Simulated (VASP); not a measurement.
# AlAs in VASP 6.6.1, single-point calculation

INCAR

```
ENCUT = 520
LREAL = .FALSE.
NELM = 67
LASPH = .FALSE.
IBRION = -1
NSW = 0
ISMEAR = -1
ISIF = 2
GGA = PE
NBANDS = 11
PREC = Accurate
LWAVE = .FALSE.
EDIFF = 1E-7
LCHARG = .FALSE.
SIGMA = 0.02
```

KPOINTS

```
KPOINTS created by Atomic Simulation Environment
0
Gamma
8 8 8
0 0 0
```

POSCAR

```
Al As
 1.0000000000000000
    -0.1357261210000000    2.8451447486000001    2.8451447486000001
     2.8451447486000001   -0.1357261210000000    2.8451447486000001
     2.8451447486000001    2.8451447486000001   -0.1357261210000000
 Al  As
   1   1
Cartesian
 -0.0165254782028965 -0.0165254782028965 -0.0165254782028965
  1.4051663222528972  1.4051663222528972  1.4051663222528969
```

The recommended PBE PAW datasets give the neutral cell 8 valence electrons.

Command

```
mpirun -np 1 vasp_std
```

Q: How does this run end, and what does it give?

A: It converged. Results: gap between bands v and c on the k mesh 1.02 eV; least direct gap on the k mesh 1.02 eV; pressure -2.8 GPa; largest force 0.05 eV/Å. Band v is the last that the valence electrons fill when counted band by band, and c is the next.

OSZICAR

```
N       E                     dE             d eps       ncg     rms          rms(c)
DAV:   1     0.133688089422E+02    0.13369E+02   -0.28645E+03  1430   0.537E+02
DAV:   2    -0.855392119360E+01   -0.21923E+02   -0.21034E+02  1787   0.851E+01
DAV:   3    -0.952782200106E+01   -0.97390E+00   -0.97248E+00  1803   0.180E+01
DAV:   4    -0.953567604032E+01   -0.78540E-02   -0.78535E-02  1652   0.192E+00
DAV:   5    -0.953583139854E+01   -0.15536E-03   -0.15536E-03  1725   0.263E-01    0.300E+00
DAV:   6    -0.934545324088E+01    0.19038E+00   -0.37624E-01  1565   0.214E+00    0.172E+00
DAV:   7    -0.931710106298E+01    0.28352E-01   -0.16076E-01  1679   0.155E+00    0.658E-01
DAV:   8    -0.931775510159E+01   -0.65404E-03   -0.12333E-02  1597   0.508E-01    0.117E-01
DAV:   9    -0.931783597903E+01   -0.80877E-04   -0.59796E-04  1719   0.131E-01    0.643E-02
DAV:  10    -0.931799202934E+01   -0.15605E-03   -0.21717E-04  1554   0.779E-02    0.876E-03
DAV:  11    -0.931800007758E+01   -0.80482E-05   -0.22311E-05  1764   0.222E-02    0.688E-03
DAV:  12    -0.931800105083E+01   -0.97325E-06   -0.32821E-06  1583   0.975E-03    0.221E-03
DAV:  13    -0.931800121041E+01   -0.15957E-06   -0.25552E-07  1783   0.264E-03    0.137E-03
DAV:  14    -0.931800123992E+01   -0.29511E-07   -0.20341E-08  1038   0.847E-04
   1 F= -.93180012E+01 E0= -.93180012E+01  d E =-.820403E-11
```

On sound settings PBE gives a gap of 1.02 eV on its mesh and a pressure of -2.8 GPa for the intended cell.

Time and hardware: the VASP run behind this (2 atoms in its input) needed 30 s of wall time on one MPI rank of Intel Xeon Platinum 8488C. The host was shared with other jobs, which can slow a run.
